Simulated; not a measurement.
Cu Kα1 powder pattern (kinematic, no thermal factors).
2θ (°) (relative intensity): 15.28 (3), 21.68 (4), 26.64 (4), 30.84 (15), 30.86 (29), 34.60 (2), 38.02 (2), 44.19 (100), 44.20 (50), 52.35 (1), 54.86 (10), 64.26 (8), 64.29 (15), 72.97 (4), 73.00 (4), 73.00 (4), 81.30 (15), 81.32 (30)

The pattern is computed from a structure relaxed with DFT PBE, scalar-relativistic, plane waves, PAW. No spin polarisation. Its elements are Al, Co, Ru.

Q: Give the structure.

A: Al₄Co₃Ru.
Space group P4/mmm (No. 123). a = 4.095 Å, b = 4.095 Å, c = 5.794 Å, α = 90.00°, β = 90.00°, γ = 90.00°
| atom | site | symmetry | x | y | z |
| --- | --- | --- | --- | --- | --- |
| Al | 4i | 2mm. | 0.5000 | 0.0000 | 0.7464 |
| Co | 1b | 4/mmm | 0.0000 | 0.0000 | 0.5000 |
| Co | 1d | 4/mmm | 0.5000 | 0.5000 | 0.5000 |
| Co | 1c | 4/mmm | 0.5000 | 0.5000 | 0.0000 |
| Ru | 1a | 4/mmm | 0.0000 | 0.0000 | 0.0000 |

A pattern alone doesn't exclude other cells with like lines; this is the one computed.

It was reached by relaxing an invented guess, and it needn't be the stable form of this composition.

Wall time of the runs with 8 atoms in the input, where recorded: PBE cell relaxation, 3.8 min; PBE single point, 5.5 min. They ran on one thread of Intel Xeon at 2.5 GHz (Skylake/Cascade Lake). The times give a sense of scale, and aren't a controlled comparison. The hosts were shared, and the program was a development build.
